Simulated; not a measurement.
## Relaxation: SiRh

The command:

```bash
dft run input.yaml --threads 2 --pin off --max-ram 3584MiB --backend cpu --events-out ev --progress --plain --runs-dir out
```

Input:

```yaml
crystal:
  lattice:
    - [5.78951838, 0.0, 0.0]
    - [0.0, 5.45776614, 0.0]
    - [0.0, 0.0, 3.51031158]
  atoms:
    - { symbol: Si, position: [0.583, 0.177, 0.25] }
    - { symbol: Si, position: [0.417, 0.823, 0.75] }
    - { symbol: Si, position: [0.083, 0.323, 0.75] }
    - { symbol: Si, position: [0.917, 0.677, 0.25] }
    - { symbol: Rh, position: [0.1922, 0.9956, 0.25] }
    - { symbol: Rh, position: [0.8078, 0.0044, 0.75] }
    - { symbol: Rh, position: [0.6922, 0.5044, 0.75] }
    - { symbol: Rh, position: [0.3078, 0.4956, 0.25] }
  symmetry: { tolerance: 0.0003 }
kpoints:
  mp_grid: { grid: [4, 5, 7], shift: [0, 0, 0] }
magnetization:
  spin_polarized: false
scf:
  occupations: { method: fermi_dirac }
  lower_state_search: "off"
hamiltonian:
  pseudopotentials: { kind: paw }
  xc: r2scan
basis:
  ecutwfc: 500
  fft_grid_basis: typed
relax:
  max_steps: 80
  cell: { p_target: 20.0 }
  f_tol: 0.03
output:
  forces: true
  stress: true
  eigenvalues: true
  bader: true
  populations: true
  elf: true
  write_potential: true
  volumetric_format: npy
  dos:
    e_range: [-12, 8]
    de: 0.05
    projected: { site_lists: { Rh: [Rh], Si: [Si] } }
  write_density: true
checkpoint:
  read: saved_state
```

Origin of the cell: a known structure type with other elements, at an estimated volume, so it need not be a known compound.

The smearing width isn't typed, so it takes its default of 0.1 eV.

The saved state is a converged single point of the same cell.

Output (shortened):

```
SCF iter   1: F=-28223.516482 eV  HF=-28223.504532 eV  Δρ=2.67e-3  dr2=1.46e-3  dr2_τ=1.08e-2
SCF iter   2: F=-28223.517140 eV  HF=-28223.516687 eV  Δρ=1.39e-3  dr2=5.00e-4  dr2_τ=1.85e-4
SCF iter   3: F=-28223.517233 eV  HF=-28223.517234 eV  Δρ=1.83e-4  dr2=3.97e-5  dr2_τ=3.62e-6
SCF iter   4: F=-28223.517245 eV  HF=-28223.517251 eV  Δρ=1.01e-4  dr2=1.30e-5  dr2_τ=1.54e-6
SCF iter   5: F=-28223.517251 eV  HF=-28223.517250 eV  Δρ=3.31e-5  dr2=1.23e-6  dr2_τ=1.44e-7
SCF iter   6: F=-28223.517251 eV  HF=-28223.517251 eV  Δρ=8.56e-6  dr2=6.29e-8  dr2_τ=3.51e-9
relax step   1: F+E_penalty+E_count = -28223.517251 eV  Δ(F+E_penalty+E_count) = +0.000e0 eV  max|allowed force component| = 8.482e-1 eV/Å  Δτ_max = 0.0000 Å  P = +2.575 GPa  Ω = 110.918 Å³ […]
relax step   2: F+E_penalty+E_count = -28223.010330 eV  Δ(F+E_penalty+E_count) = +5.069e-1 eV  max|allowed force component| = 3.155e-1 eV/Å  Δτ_max = 0.0447 Å  P = +25.913 GPa  Ω = 101.561 Å³ […]
relax step   3: F+E_penalty+E_count = -28223.451545 eV  Δ(F+E_penalty+E_count) = -4.412e-1 eV  max|allowed force component| = 3.634e-1 eV/Å  Δτ_max = 0.0679 Å  P = +22.838 GPa  Ω = 101.774 Å³ […]
relax step   4: F+E_penalty+E_count = -28223.652352 eV  Δ(F+E_penalty+E_count) = -2.008e-1 eV  max|allowed force component| = 6.624e-1 eV/Å  Δτ_max = 0.0665 Å  P = +21.168 GPa  Ω = 101.007 Å³ […]
relax step   5: F+E_penalty+E_count = -28221.811589 eV  Δ(F+E_penalty+E_count) = +1.841e0 eV  max|allowed force component| = 2.423e0 eV/Å  Δτ_max = 0.1353 Å  P = +32.674 GPa  Ω = 96.184 Å³  e […]
relax step   6: F+E_penalty+E_count = -28223.739209 eV  Δ(F+E_penalty+E_count) = -8.686e-2 eV  max|allowed force component| = 3.478e-1 eV/Å  Δτ_max = 0.0340 Å  P = +17.190 GPa  Ω = 101.392 Å³ […]
relax step   7: F+E_penalty+E_count = -28223.657186 eV  Δ(F+E_penalty+E_count) = +8.202e-2 eV  max|allowed force component| = 1.153e-1 eV/Å  Δτ_max = 0.0219 Å  P = +20.465 GPa  Ω = 100.465 Å³ […]
relax step   8: F+E_penalty+E_count = -28223.684554 eV  Δ(F+E_penalty+E_count) = -2.737e-2 eV  max|allowed force component| = 9.038e-3 eV/Å  Δτ_max = 0.0075 Å  P = +19.914 GPa  Ω = 100.666 Å³ […]
relax step   9: F+E_penalty+E_count = -28223.679723 eV  Δ(F+E_penalty+E_count) = +4.832e-3 eV  max|allowed force component| = 2.123e-3 eV/Å  Δτ_max = 0.0011 Å  P = +20.015 GPa  Ω = 100.627 Å³ […]
relax step  10: F+E_penalty+E_count = -28223.679628 eV  Δ(F+E_penalty+E_count) = +9.438e-5 eV  max|allowed force component| = 2.049e-3 eV/Å  Δτ_max = 0.0000 Å  P = +20.022 GPa  Ω = 100.627 Å³  stress off target by 3.39e-2 GPa […]
SCF 10 converged in 7 iterations: F = -28223.679628 eV  dr2 = 1.51e-11
basis re-selected at this cell: Δ(F+E_penalty+E_count) = +9.438e-5 eV, ΔP = +0.007 GPa vs the last step (what re-selecting the basis moved, of the pressure what is left beyond the Pulay corre […]
SCF converged after 7 iterations
Free energy (F): -28223.679628 eV
Harris-Foulkes:  -28223.679628 eV  (|F-HF|=1.46e-11)
Internal energy: -28223.620016 eV  (E = F + TS)
E sigma→0 (E₀):  -28223.649822 eV
Entropy (-TS):   -0.059613 eV (-7.452 meV/atom)
Fermi energy:    18.658096 eV
--- Per-component energies (eV) ---
  E_band       = -502.994456
  E_kinetic    = 2497.012043
  E_local      = -8377.185127  (includes V_loc(G=0)·N_el)
  E_nonlocal   = 1515.508508
  E_hartree    = 3181.075915
  E_xc         = -1091.041160
  E_vxc        = -1484.617143  (∫ρ·V_xc dr)
  E_paw        = -16496.726408  (= ΣΔE_a)
  E_vpaw       = -1111.889450  (= ΣTr[D̂ρ^β])
  E_aug_tail   = 0.002618  (compensation charges beyond the density's cutoff)
  E_vtau       = 96.022299  (kinetic-family band-sum trace: ∫τ·v_τ [+ j·A + Jᵃ·Aᵃ] dr)
  E_ewald      = -9450.480836
  E_core_change = -1.785570  (= ΣΔE_core)
  E_smearing   = -0.059613  (= −TS)
  Σ components = -28223.679628   (vs F -28223.679628, Δ=0.00e0)
--- Forces (eV/Å), atoms counted from 1 ---
  atom   1  Si    -0.000847    -0.000421    -0.000000
  atom   2  Si     0.000847     0.000421     0.000000
  atom   3  Si    -0.000847     0.000421    -0.000000
  atom   4  Si     0.000847    -0.000421     0.000000
  atom   5  Rh    -0.002049    -0.000320     0.000000
  atom   6  Rh     0.002049     0.000320     0.000000
  atom   7  Rh    -0.002049     0.000320     0.000000
  atom   8  Rh     0.002049    -0.000320    -0.000000
  max |Σ_I F_I| component: 3.47e-18 eV/Å
--- Stress (GPa, compression-positive) ---
       20.033890       0.000000       0.000000
        0.000000      20.023335       0.000000
        0.000000       0.000000      20.008141
  P = ⅓ Tr σ = 20.0218 GPa (200.218 kbar)
--- Relaxed structure (9 steps of the walk, 8 accepted, 1 SCFs on fresh bases) ---
  F+E_penalty+E_count = -28223.679628 eV   max|allowed force component| = 2.049e-3 eV/Å   (the final SCF, on the basis selected at the relaxed cell)
  cell:  # Å, volume = 100.6273 Å³
    - [6.291266, 0.0, 0.0]
    - [0.0, 5.450178, 0.0]
    - [0.0, 0.0, 2.934723]
  atoms:
    - { symbol: Si, position: [0.552755, 0.182729, 0.25] }
    - { symbol: Si, position: [0.447245, 0.817271, 0.75] }
    - { symbol: Si, position: [0.052755, 0.317271, 0.75] }
    - { symbol: Si, position: [0.947245, 0.682729, 0.25] }
    - { symbol: Rh, position: [0.199924, 1.004239, 0.25] }
    - { symbol: Rh, position: [0.800076, -0.004239, 0.75] }
    - { symbol: Rh, position: [0.699924, 0.495761, 0.75] }
    - { symbol: Rh, position: [0.300076, 0.504239, 0.25] }
--- Löwdin populations: 8 sites ---
  site symbol       q [e]
     0     Si      3.9576
     1     Si      3.9576
     2     Si      3.9576
     3     Si      3.9576
     4     Rh     16.8562
     5     Rh     16.8562
     6     Rh     16.8562
     7     Rh     16.8562
  spilling = 0.008871 (of n_electrons = 84.000000)
--- Bader charges: 8 sites ---
  site symbol  charge [e]  shift [e]
     0     Si      0.9485     0.0111
     1     Si      0.9485     0.0111
     2     Si      0.9485     0.0111
     3     Si      0.9485     0.0111
     4     Rh     -0.9485     0.0111
     5     Rh     -0.9485     0.0111
     6     Rh     -0.9485     0.0111
     7     Rh     -0.9485     0.0111
  estimated error of the sums over rays = 6.2e-4 e
```

The starting structure.

Space group Pnma (No. 62); the run's cell has a = 5.790 Å, b = 5.458 Å, c = 3.510 Å, α = 90.00°, β = 90.00°, γ = 90.00°. Shortest distances: Rh–Si 2.36 Å, Si–Si 2.78 Å, Rh–Rh 2.81 Å.

The relaxed structure.

Space group Pnma (No. 62); the run's cell has a = 6.291 Å, b = 5.450 Å, c = 2.935 Å, α = 90.00°, β = 90.00°, γ = 90.00°. Shortest distances: Rh–Si 2.37 Å, Si–Si 2.56 Å, Rh–Rh 2.80 Å.

| Item | Value |
| --- | --- |
| Enthalpy lowered by | 180.9 meV/atom |
| Volume change | -9.28 % |
| Final pressure | 20.02 GPa |
| Relaxation steps listed | 10 |
| Gap on the mesh | none (metal) |

Caveats: no moments, though an odd count or open d shells may carry them; the k mesh is coarse if the cell is a metal; the relaxation held the start's symmetry, so the end may be a saddle point.

Time: 4.3 min on 2 threads of Arm Neoverse V1, with other jobs on the host, peak memory 0.71 GiB, from a saved density.
